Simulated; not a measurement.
# Ga2O (P1): convergence with wavefunction cutoff

Aim: find how far wavefunction cutoff must go before the results for Ga2O settle, at PBE. This setting moves, with any that are tied to it; all else stays.

All numbers are computed with an electronic-structure code; they aren't measurements. Logs are shortened: lines on timing, memory, paths and dates and some standing lists are left out, and cuts for length are marked.

## Step 1: The cell of the first run

The typed cell holds 3 atoms: a = 3.753 Å, b = 3.753 Å, c = 3.737 Å, α = 90.00°, β = 90.00°, γ = 120.00°.

The cell was built by a generator and needn't be a form met in nature.

The cell isn't the ideal one: atoms moved at random, drawn with an rms of 0.05 Å.

## Step 2: With wavefunction cutoff 200 eV

input.yaml reads:

```yaml
crystal:
  lattice:
    - [3.75268438, 0.0, 0.0]
    - [-1.87634219, 3.24992, 0.0]
    - [0.0, 0.0, 3.73705209]
  atoms:
    - { symbol: Ga, position: [0.664028, 0.329824, 0.496222] }
    - { symbol: Ga, position: [0.325812, 0.665951, 0.507622] }
    - { symbol: O, position: [0.007757, 0.003008, 0.004276] }
hamiltonian:
  xc: pbe
  pseudopotentials: { kind: paw }
kpoints:
  mp_grid: { grid: [6, 6, 5] }
scf:
  occupations: { method: gaussian, width: 0.1 }
output:
  forces: true
  stress: true
  eigenvalues: true
basis:
  ecutwfc: "200 eV"
```

Potentials or basis: built-in PAW.

Launch:

```sh
dft run input.yaml --threads 2 --pin off --max-ram 5632MiB --backend cpu --events-out ev --progress --plain --runs-dir out
```

It took 1.9 s on 2 threads of Arm Neoverse V1, shared host; peak memory 0.3 GiB.

Results:

```
Free energy            : -8106.0606 eV
Pressure               : 30.7 GPa
Largest force          : 0.625 eV/Å
Band gap on the k mesh : none (metal or under the smearing width)
```

## Step 3: With wavefunction cutoff 250 eV

Edit input.yaml of step 2 so:

```diff
@@ -21,2 +21,2 @@
 basis:
-  ecutwfc: "200 eV"
+  ecutwfc: "250 eV"
```

Potentials or basis: built-in PAW.

Launch:

```sh
dft run input.yaml --threads 2 --pin off --max-ram 5632MiB --backend cpu --events-out ev --progress --plain --runs-dir out
```

Wall time 2.4 s (2 threads of Arm Neoverse V1, shared host); peak memory 0.32 GiB.

Results:

| Quantity | Value |
| --- | --- |
| Free energy | -8124.8986 eV |
| Pressure | 17.9 GPa |
| Largest force | 0.639 eV/Å |
| Band gap on the k mesh | none (metal or under the smearing width) |

## Step 4: With wavefunction cutoff 300 eV

Edit input.yaml of step 3 so:

```diff
@@ -21,2 +21,2 @@
 basis:
-  ecutwfc: "250 eV"
+  ecutwfc: "300 eV"
```

Launch:

```sh
dft run input.yaml --threads 2 --pin off --max-ram 5632MiB --backend cpu --events-out ev --progress --plain --runs-dir out
```

Wall time 3 s (2 threads of Arm Neoverse V1, shared host); peak memory 0.33 GiB.

What came out:

* Free energy: -8128.3724 eV
* Pressure: 18.5 GPa
* Largest force: 0.605 eV/Å
* Band gap on the k mesh: none (metal or under the smearing width)

## Step 5: With wavefunction cutoff 350 eV

Edit input.yaml of step 4 so:

```diff
@@ -21,2 +21,2 @@
 basis:
-  ecutwfc: "300 eV"
+  ecutwfc: "350 eV"
```

Launch:

```sh
dft run input.yaml --threads 2 --pin off --max-ram 5632MiB --backend cpu --events-out ev --progress --plain --runs-dir out
```

Wall time 3.1 s (2 threads of Arm Neoverse V1, shared host); peak memory 0.34 GiB.

Results:

```yaml
Free_energy: -8128.9575 eV
Pressure: 19.2 GPa
Largest_force: 0.600 eV/Å
Band_gap_on_the_k_mesh: none (metal or under the smearing width)
```

## Step 6: With wavefunction cutoff 400 eV

Edit input.yaml of step 5 so:

```diff
@@ -21,2 +21,2 @@
 basis:
-  ecutwfc: "350 eV"
+  ecutwfc: "400 eV"
```

Potentials or basis: built-in PAW.

Launch:

```sh
dft run input.yaml --threads 2 --pin off --max-ram 5632MiB --backend cpu --events-out ev --progress --plain --runs-dir out
```

Wall time 4.2 s (2 threads of Arm Neoverse V1, shared host); peak memory 0.36 GiB.

The run converged. Its results:

```
Free energy            : -8129.0528 eV
Pressure               : 19.1 GPa
Largest force          : 0.596 eV/Å
Band gap on the k mesh : none (metal or under the smearing width)
```

## Step 7: With wavefunction cutoff 450 eV

Edit input.yaml of step 6 so:

```diff
@@ -21,2 +21,2 @@
 basis:
-  ecutwfc: "400 eV"
+  ecutwfc: "450 eV"
```

Launch:

```sh
dft run input.yaml --threads 2 --pin off --max-ram 5632MiB --backend cpu --events-out ev --progress --plain --runs-dir out
```

Run time: 4.8 s. Hardware: 2 threads of Arm Neoverse V1, shared host; peak memory 0.37 GiB.

Results (log left out):

```
Free energy            : -8129.0683 eV
Pressure               : 19.1 GPa
Largest force          : 0.596 eV/Å
Band gap on the k mesh : none (metal or under the smearing width)
```

## Step 8: With wavefunction cutoff 500 eV

Edit input.yaml of step 7 so:

```diff
@@ -21,2 +21,2 @@
 basis:
-  ecutwfc: "450 eV"
+  ecutwfc: "500 eV"
```

Launch:

```sh
dft run input.yaml --threads 2 --pin off --max-ram 5632MiB --backend cpu --events-out ev --progress --plain --runs-dir out
```

Run time: 5.5 s. Hardware: 2 threads of Arm Neoverse V1, shared host; peak memory 0.39 GiB.

The run converged. Its results:

```
Free energy            : -8129.0704 eV
Pressure               : 19.1 GPa
Largest force          : 0.596 eV/Å
Band gap on the k mesh : none (metal or under the smearing width)
```

## Step 9: With wavefunction cutoff 600 eV

Edit input.yaml of step 8 so:

```diff
@@ -21,2 +21,2 @@
 basis:
-  ecutwfc: "500 eV"
+  ecutwfc: "600 eV"
```

Potentials or basis: built-in PAW.

Launch:

```sh
dft run input.yaml --threads 2 --pin off --max-ram 5632MiB --backend cpu --events-out ev --progress --plain --runs-dir out
```

It took 7.8 s on 2 threads of Arm Neoverse V1, shared host; peak memory 0.42 GiB.

It converged, with:

```
Free energy            : -8129.0712 eV
Pressure               : 19.1 GPa
Largest force          : 0.596 eV/Å
Band gap on the k mesh : none (metal or under the smearing width)
```

## Step 10: With wavefunction cutoff 800 eV

Edit input.yaml of step 9 so:

```diff
@@ -21,2 +21,2 @@
 basis:
-  ecutwfc: "600 eV"
+  ecutwfc: "800 eV"
```

Potentials or basis: built-in PAW.

Launch:

```sh
dft run input.yaml --threads 2 --pin off --max-ram 5632MiB --backend cpu --events-out ev --progress --plain --runs-dir out
```

Standard output:

```text
Warning: RAYON_NUM_THREADS=2 ignored (pool sized by the plan → 2); use --threads N
Engine: dft, aarch64-unknown-linux-gnu
Pseudopotentials: kind: paw
Pseudopotential: Ga, paw, valence charge 13, recommended cutoff 420 eV (normal), Ga.paw
Pseudopotential: O, paw, valence charge 6, recommended cutoff 420 eV (normal), O.paw
Functional definition: PBE
  parameter kappa = 0.804
  parameter beta = 0.06672455060314922
  exchange = pbe_x(kappa = kappa, mu = beta*pi^2/3)
  correlation = pbe_c(beta = beta)
Crystal: 3 atoms, lattice volume = 45.577 Å³
Basis set: ecut = 800 eV, 2399 PW (Γ), exchange–correlation on 72×72×72 points (8 copies of the dense FFT grid, shifted against one another)
Bands: 20, of which v1, the nominal top of the filled ones, is band 16 counted from 1 (15 counted from 0)
Symmetry: 1 space group operations
Space group: P1 (ITA 1), of the structure as read, at distance tolerance 3.6e-5 Å
k-points: 92 of 180 (time reversal used)
Non-local potential: Ga, projectors of the file, l = 0: 2, l = 1: 2, l = 2: 3, l = 3: 1
Non-local potential: O, projectors of the file, l = 0: 2, l = 1: 2, l = 2: 1
PAW form: soft (Blöchl's): semilocal exchange-correlation on the pseudo side does not see the compensation charge
PAW one-centre angular grid: Ga, 590 points (default); XC on 64 Gauss nodes
PAW one-centre angular grid: O, 110 points (default); XC on 64 Gauss nodes
Initial density: superposition of atomic densities (neutral atoms: chi_scale 0, normalization atom), corrected by the library's trained network
Initial wavefunctions: pseudopotential atomic-orbital guess
Functional: x = pbe(κ = 0.804, μ = 0.2195149727645171), c = pbe(β = 0.06672455060314922)
SCF iter   1: F=—  HF=-8129.087719 eV  |F-HF|=—  |Δ(HF+E_count)|=         —  Δρ=1.23e-2  dr2=9.95e-2  ethr=1.77e-3  ⟨swp⟩=5.9  Hψ=10952  notcnv=0
preconditioner: auto → Kerker (q_TF=auto, 2.572 Å⁻¹)  [metal: Δε(μ)=0.014 eV  Ē_g=15.681 eV  σ=0.100 eV  W_gap=0.08  n_scr=20 (ndim 8)  ℏωp=31.1 eV  f_vac=0.000  D(μ)=1.67/eV (n_scr^D=20)]
SCF iter   2: F=—  HF=-8129.078153 eV  |F-HF|=—  |Δ(HF+E_count)|=   9.57e-3  Δρ=6.57e-3  dr2=3.59e-2  ethr=3.11e-4  ⟨swp⟩=1.3  Hψ=2603  notcnv=0
SCF iter   3: F=—  HF=-8129.072626 eV  |F-HF|=—  |Δ(HF+E_count)|=   5.53e-3  Δρ=1.65e-3  dr2=2.56e-3  ethr=1.12e-4  ⟨swp⟩=2.3  Hψ=3242  notcnv=0
SCF iter   4: F=—  HF=-8129.071961 eV  |F-HF|=—  |Δ(HF+E_count)|=   6.65e-4  Δρ=1.04e-3  dr2=6.30e-4  ethr=8.00e-6  ⟨swp⟩=2.4  Hψ=3625  notcnv=0
SCF iter   5: F=—  HF=-8129.071813 eV  |F-HF|=—  |Δ(HF+E_count)|=   1.48e-4  Δρ=4.04e-4  dr2=7.99e-5  ethr=1.97e-6  ⟨swp⟩=2.0  Hψ=3241  notcnv=0
SCF iter   6: F=—  HF=-8129.071840 eV  |F-HF|=—  |Δ(HF+E_count)|=   2.73e-5  Δρ=1.04e-4  dr2=7.29e-6  ethr=2.50e-7  ⟨swp⟩=2.0  Hψ=3229  notcnv=0
SCF iter   7: F=—  HF=-8129.071842 eV  |F-HF|=—  |Δ(HF+E_count)|=   1.66e-6  Δρ=2.61e-5  dr2=5.32e-7  ethr=2.28e-8  ⟨swp⟩=2.0  Hψ=3269  notcnv=0
SCF iter   8: F=-8129.071842 eV  HF=-8129.071842 eV  |F-HF|=4.87e-9  |Δ(HF+E_count)|=   2.69e-9  Δρ=6.25e-6  dr2=2.08e-8  ethr=3.13e-10  ⟨swp⟩=8.2  Hψ=11001  notcnv=0
SCF 1 converged in 8 iterations: F = -8129.071842 eV  dr2 = 2.08e-8
SCF converged after 8 iterations
Free energy (F): -8129.071842 eV
Harris-Foulkes:  -8129.071842 eV  (|F-HF|=4.87e-9)
Internal energy: -8129.064489 eV  (E = F + TS)
E sigma→0 (E₀):  -8129.068165 eV
Entropy (-TS):   -0.007352 eV (-2.451 meV/atom)
Fermi energy:    8.369258 eV
--- Per-component energies (eV) ---
  E_band       = -108.768105
  E_kinetic    = 403.279586
  E_local      = -4164.982601  (includes V_loc(G=0)·N_el)
  E_nonlocal   = 889.417791
  E_hartree    = 1904.758265
  E_xc         = -215.004608
  E_vxc        = -213.209046  (∫ρ·V_xc dr)
  E_paw        = -4120.630639  (= ΣΔE_a)
  E_vpaw       = -832.785973  (= ΣTr[D̂ρ^β])
  E_aug_tail   = 0.000150  (compensation charges beyond the density's cutoff)
  E_ewald      = -2825.902433
  E_smearing   = -0.007352  (= −TS)
  E_closure    = -0.000000  (closes the sum)
  Σ components = -8129.071842   (vs F -8129.071842, Δ=0.00e0)
--- Forces (eV/Å), atoms counted from 1 ---
  atom   1  Ga    -0.50070112     0.11699418    -0.30135194
  atom   2  Ga     0.34666671    -0.18150585     0.27343893
  atom   3  O      0.15403185     0.06451174     0.02791375
  max |Σ_I F_I| component: 2.56e-6 eV/Å
--- Stress (GPa, compression-positive) ---
       33.877429       2.806907       0.070648
        2.806907      36.081328      -0.035890
        0.070648      -0.035890     -12.702071
  P = ⅓ Tr σ = 19.0856 GPa (190.856 kbar)
--- Band table (eV; the first three rows and the last of 92) ---
  k-point 0: bands = ["-8.4551", "-7.4525", "-7.2697", "-7.2445", "-7.1673", "-7.1227", "-6.8904", "-6.8728", "-6.6145", "-6.5857", "-6.5474", "-0.9504", "5.4697", "6.5700", "6.5986", "10.0159", "10.1888", "11.7019", "13.2220", "14.7860"]
  k-point 1: bands = ["-8.3640", "-7.4549", "-7.2692", "-7.2439", "-7.1721", "-7.1273", "-6.8888", "-6.8712", "-6.6173", "-6.5882", "-6.5381", "-1.1634", "5.7195", "6.6504", "6.6751", "10.1128", "10.1865", "10.3624", "13.5483", "15.7514"]
  k-point 2: bands = ["-8.2024", "-7.4650", "-7.2683", "-7.2430", "-7.1799", "-7.1348", "-6.8862", "-6.8686", "-6.6217", "-6.5923", "-6.5231", "-1.5115", "6.5184", "6.7889", "6.8078", "8.1347", "10.4942", "10.6766", "14.3990", "15.1498"]
  k-point 91: bands = ["-8.1489", "-7.6238", "-7.5791", "-7.3513", "-7.2460", "-6.8915", "-6.7678", "-6.6335", "-6.5328", "-6.4056", "-6.3898", "1.2604", "2.3066", "4.8491", "6.3922", "7.4345", "8.3825", "11.3254", "11.7975", "14.5214"]
```

It took 11 s on 2 threads of Arm Neoverse V1, shared host; peak memory 0.44 GiB.

What came out:

| Quantity | Value |
| --- | --- |
| Free energy | -8129.0718 eV |
| Pressure | 19.1 GPa |
| Largest force | 0.596 eV/Å |
| Band gap on the k mesh | none (metal or under the smearing width) |

## Step 11: The series at a glance

| wavefunction cutoff | energy less the tightest run, at zero smearing (meV/atom) | pressure (GPa) | largest force (eV/Å) | SCF cycles | CPU time (s) | peak memory (GiB) |
| --- | --- | --- | --- | --- | --- | --- |
| 200 eV | 7669.96 | 30.70 | 0.625 | 8 | 3.7 | 0.3 |
| 250 eV | 1391.05 | 17.87 | 0.639 | 7 | 4.5 | 0.32 |
| 300 eV | 233.16 | 18.46 | 0.605 | 9 | 5.7 | 0.33 |
| 350 eV | 38.12 | 19.17 | 0.600 | 8 | 6.1 | 0.34 |
| 400 eV | 6.36 | 19.12 | 0.596 | 8 | 8.2 | 0.36 |
| 450 eV | 1.19 | 19.09 | 0.596 | 8 | 9.4 | 0.37 |
| 500 eV | 0.47 | 19.09 | 0.596 | 8 | 11 | 0.39 |
| 600 eV | 0.20 | 19.09 | 0.596 | 8 | 15 | 0.42 |
| 800 eV | 0.00 | 19.09 | 0.596 | 8 | 22 | 0.44 |

Against the tightest run, the energy stays within 1 meV/atom from 500 eV on; the pressure stays within 0.1 GPa from 350 eV on; the largest force stays within 0.005 eV/Å from 350 eV on. The tightest run that finished is the yardstick and may itself not be fully converged.
